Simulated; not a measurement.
Computed with DFT PBE, scalar-relativistic, plane waves, PAW. All cells share a 420 eV cutoff and Γ-centred k meshes spaced at most about 0.3 Å⁻¹ (about 0.25 or finer for metals, 2π included). Spin is collinear.

All energies are static (0 K, no zero-point motion).

Compare these two cells of Mn3AlN4, each relaxed at this level.

A. (opposed, unequal moments (Mn +1.9, Mn -2.3 μB) on the magnetic atoms, averaged by element; signs in the order of the file 0 + + − 0 0 0 0)

```xyz
8
Lattice="-2.1971 2.1971 4.3441 2.1971 -2.1971 4.3441 2.1971 2.1971 -4.3441" Properties=species:S:1:pos:R:3 pbc="T T T"
Al    0.0000    0.0000    0.0000
Mn    2.1971    0.0000    2.1721
Mn    0.0000    2.1971    2.1721
Mn    0.0000    0.0000    4.3441
N     1.1157   -1.1157    5.4410
N    -1.1157    1.1157    5.4410
N     1.0815    1.0815   -1.0969
N     1.1157    1.1157    3.2472
```

B. (parallel moments up to 2.6 μB)

```xyz
8
Lattice="-2.0572 2.0572 4.1038 2.0572 -2.0572 4.1038 2.0572 2.0572 -4.1038" Properties=species:S:1:pos:R:3 pbc="T T T"
Al    0.0000    0.0000    0.0000
Mn    0.0000    2.0572    2.0519
Mn    2.0572    0.0000    2.0519
Mn    0.0000    0.0000    4.1038
N     2.0572    0.0000    0.0000
N     0.0000    2.0572    0.0000
N     0.0000    0.0000    6.2114
N     0.0000    0.0000    1.9963
```

Question: Which form is favoured at zero pressure, and by what margin per atom?

Answer: A is lower, by 32 meV/atom. A has Al and Mn ordered on zinc blende sites, space group I-42m (No. 121), 10.5 Å³/atom and no gap on its mesh; B has Al and Mn ordered on rock salt sites, space group I4/mmm (No. 139), 8.7 Å³/atom and no gap. Counting N atoms around Al and Mn (those within 1.25 times the shortest such distance or 1.15 times the sum of covalent radii, 1.27 where that leaves under three), A has Mn 4, Al 4 and B has Mn 6, Al 6. Their magnetic states differ too, which can make part of the margin. The lower one is the more open, so pressure narrows the difference. In A, Al has 4 N at 1.88 Å; Mn on a site of symmetry -4 has 4 N at 1.89 Å; N has 1 Al at 1.88 Å and 3 Mn at 1.89–1.92 Å; 1 more site not described. In B, around Al lie 6 N at 2.00–2.06 Å; around Mn on a site of symmetry -4m2 lie 6 N at 2.05–2.06 Å; around N on a site of symmetry mmm lie 4 Mn at 2.05–2.06 Å and 2 Al at 2.06 Å; 2 more sites not described. Both come from invented guesses.

The magnetic state reached may not be the lowest. Cells relaxed within their symmetry can be saddle points. Some types were kept out of the candidates beforehand, so the set may lack a known form.
